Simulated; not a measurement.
# RbH: the cell at several levels of theory

One table from this session's results is given with a row withheld; the runs are named, their logs left out.

The runs shown are made with an electronic-structure code. PAW datasets, plane waves, zero pressure. No spin polarisation and no zero-point or thermal motion.

### The structure to begin with

This is the cell as the run starts from it, not yet at rest; its lengths are not the crystal's.

It is cubic, Fm-3m (No. 225); conventional cell a = 5.106 Å, 16.64 Å³ an atom. Near Rb stand 6 H at 2.55 Å; near H stand 6 Rb at 2.55 Å.

Coordinates:

```cif
data_structure
_symmetry_space_group_name_H-M 'Fm-3m'
_symmetry_Int_Tables_number 225
_cell_length_a 5.1056
_cell_length_b 5.1056
_cell_length_c 5.1056
_cell_angle_alpha 90.000
_cell_angle_beta 90.000
_cell_angle_gamma 90.000
_cell_volume 133.09
loop_
_atom_site_label
_atom_site_type_symbol
_atom_site_symmetry_multiplicity
_atom_site_Wyckoff_symbol
_atom_site_fract_x
_atom_site_fract_y
_atom_site_fract_z
_atom_site_occupancy
Rb1 Rb 4 a 0.00000 0.00000 0.00000 1
H1 H 4 b 0.50000 0.00000 0.00000 1
```

Set-up of the first run:

Contents of input.yaml:

```yaml
crystal:
  lattice:
    - [0.0, 2.552806, 2.552806]
    - [2.552806, 0.0, 2.552806]
    - [2.552806, 2.552806, 0.0]
  atoms:
    - { symbol: Rb, position: [0.0, 0.0, 0.0] }
    - { symbol: H, position: [0.5, 0.5, 0.5] }
kpoints:
  mp_grid: { grid: [8, 8, 8] }
hamiltonian:
  xc: pbe
scf:
  occupations: { method: fermi_dirac, width: 0.02 }
relax:
  f_tol: 0.005
  cell: {}
output:
  write_density: true
  write_potential: true
  elf: true
  volumetric_format: npy
```

Started as:

```bash
dft run input.yaml --threads 2 --pin off --max-ram 2211MiB --backend cpu --events-out ev --progress --plain --runs-dir out
```

Steps of the session up to this table: Relaxing with PBE; Relaxation with r2SCAN; PBEsol: cell and atoms; Relaxing with LDA; HSE06: cell and atoms.

One table of the session follows, with a row left open; its other results are not shown here.

It belongs to the step «The cells side by side». 

```
 level  a (Å)  volume (Å³/atom)
   PBE  6.047            27.644
r2SCAN      ?                 ?
PBEsol  5.923            25.977
   LDA  5.791            24.274
 HSE06  6.015            27.197
```

Estimate the missing values for r2SCAN.

As computed: a (Å): 6.004; volume (Å³/atom): 27.057. In the column «a (Å)» it lies between PBEsol (5.923) and HSE06 (6.015).

LDA gives the smallest cell and PBE the largest; they differ by 13.9 % in volume, a mean of 4.4 % in length. The meshes differ: PBE 8×8×8, r2SCAN 6×6×6, PBEsol 6×6×6, LDA 6×6×6, HSE06 4×4×4.

Wall-clock times with 2 atoms in the input: PBEsol relaxation, 1.5 s; LDA relaxation, 1.7 s; PBE relaxation, 3.9 s; r2SCAN relaxation, 4 s; HSE06 relaxation, 11 s. They ran on 2 threads of Arm Neoverse V1. This isn't a like-for-like benchmark. The hosts were shared with other jobs. The program was a development build.
